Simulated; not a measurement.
An added H started as a split pair with an O atom in cubic perovskite BaTiO3, 41 atoms, charge +1

All numbers come from an electronic-structure code (PAW, plane waves, no spin–orbit coupling) at the single k point (¼, ¼, ¼) without its symmetry partners. The atoms were relaxed with PBEsol in a fixed cell; other functionals are single points on those atoms unless said otherwise. The valence top and gap of the host come from its small cell on a dense mesh, with the band extrema sought between the mesh points, lined up by the mean potential, PBEsol gap 1.81 eV, r²SCAN gap 2.22 eV. The charge correction uses an assumed dielectric constant of 300.

Relaxed structure:

```
Ba Ti O H
1.0
     7.94042    0.00000    0.00000
     0.00000    7.94042    0.00000
     0.00000    0.00000    7.94042
Ba Ti O H
8 8 24 1
Direct
  0.99437 0.00094 0.00323
  0.99909 0.00053 0.50223
  0.99261 0.50552 0.00286
  0.99806 0.50423 0.50179
  0.50014 0.00035 0.00148
  0.50663 0.98675 0.49976
  0.49934 0.50598 0.00139
  0.50386 0.51698 0.50050
  0.24313 0.25973 0.24078
  0.23390 0.25905 0.76776
  0.25434 0.75974 0.25635
  0.25373 0.75964 0.75933
  0.74036 0.25698 0.26000
  0.73763 0.25776 0.75476
  0.75717 0.75718 0.25401
  0.75675 0.75760 0.75691
  0.25117 0.24677 0.00094
  0.25092 0.24646 0.50094
  0.24343 0.74710 0.99552
  0.24525 0.74686 0.49468
  0.74249 0.24765 0.99232
  0.75051 0.24653 0.49491
  0.74601 0.74731 0.99560
  0.74688 0.74770 0.49443
  0.00444 0.24812 0.25147
  0.99991 0.24798 0.75020
  0.99326 0.74748 0.24696
  0.99259 0.74736 0.74762
  0.49752 0.24794 0.25580
  0.49434 0.24746 0.73260
  0.49343 0.74752 0.24583
  0.49217 0.74784 0.74863
  0.24694 0.99497 0.24735
  0.24472 0.99600 0.75050
  0.24690 0.49318 0.24671
  0.24423 0.49254 0.75164
  0.74700 0.99528 0.24682
  0.74599 0.99447 0.74686
  0.74655 0.49438 0.24771
  0.74521 0.49479 0.74594
  0.36994 0.24928 0.53735
```

Chemical potentials μ are those of reference phases of the elements at zero temperature by the same functional (the usual solids, diamond for C, grey Sn, and the molecules H2, N2, O2, F2, Cl2, Br2 and S8).

```csv
functional,E(defect) − E(host) − Σ nμ + q·E_VBM (eV),monopole (eV),alignment (eV),formation energy at E_F = VBM (eV),moment (μB),"wall time, shared host"
PBEsol,-1.34,0.01,-0.06,-1.39,0 (no spin),19 s (relaxation)
```

(1) Estimate the formation energy and moment that r²SCAN gives on these atoms.

(2) How does the monopole term follow by hand for this cubic cell?

r²SCAN one-electron levels near the gap (the ten most localised at most), from the host's valence top, not corrected for the charge's images:

```
level (eV)  spin  filling  atoms sharing it  element of the atom with most weight
     -0.24  both     2.00              16.7                                spread
     -0.21  both     2.00              18.4                                spread
     -0.14  both     2.00              19.9                                spread
     -0.13  both     2.00              18.2                                spread
```

All elements are taken at their own reference at once; growth conditions shift these energies, within the limits that competing phases set.

The ideal cubic host may itself distort, and that gain is in these energies.

One k point and a cell of this size can leave errors of several tenths of an eV in such numbers.

Results:

(1) -1.40 eV at E_F = VBM (-1.35 eV before the monopole term 0.01 eV and the alignment -0.06 eV), moment 0 (no spin).

(2) q²·α·e²/(4πε₀)/(2εL) with the Madelung constant α = 2.837 and e²/4πε₀ = 14.40 eV·Å: 1 × 2.837 × 14.40 / (2 × 300 × 7.940) = 0.01 eV.

Wall times: PBEsol single point (7 runs), 1.1 to 19 s each on 2 to 8 threads, plus one NVIDIA GB200 or GB300 GPU for 4 of the runs; r2SCAN single point (8 runs), 1.3 to 36 s each on 2 to 8 threads, plus one NVIDIA GB200 or GB300 GPU for 4 of the runs; PBEsol relaxation (41 atoms), 19 s on 8 threads. They ran on 2 to 8 threads of various AMD EPYC, Arm Neoverse and Intel Xeon processors, plus one NVIDIA GB200 or GB300 GPU for 8 of the runs. Launch command of the longest: `dft run in.yaml --threads 2 --pin off --max-ram 30400MiB --runs-dir r --events-out ev --progress --plain`. Each time covers all that its run computed. The machines were shared with other jobs. The program was a development build.
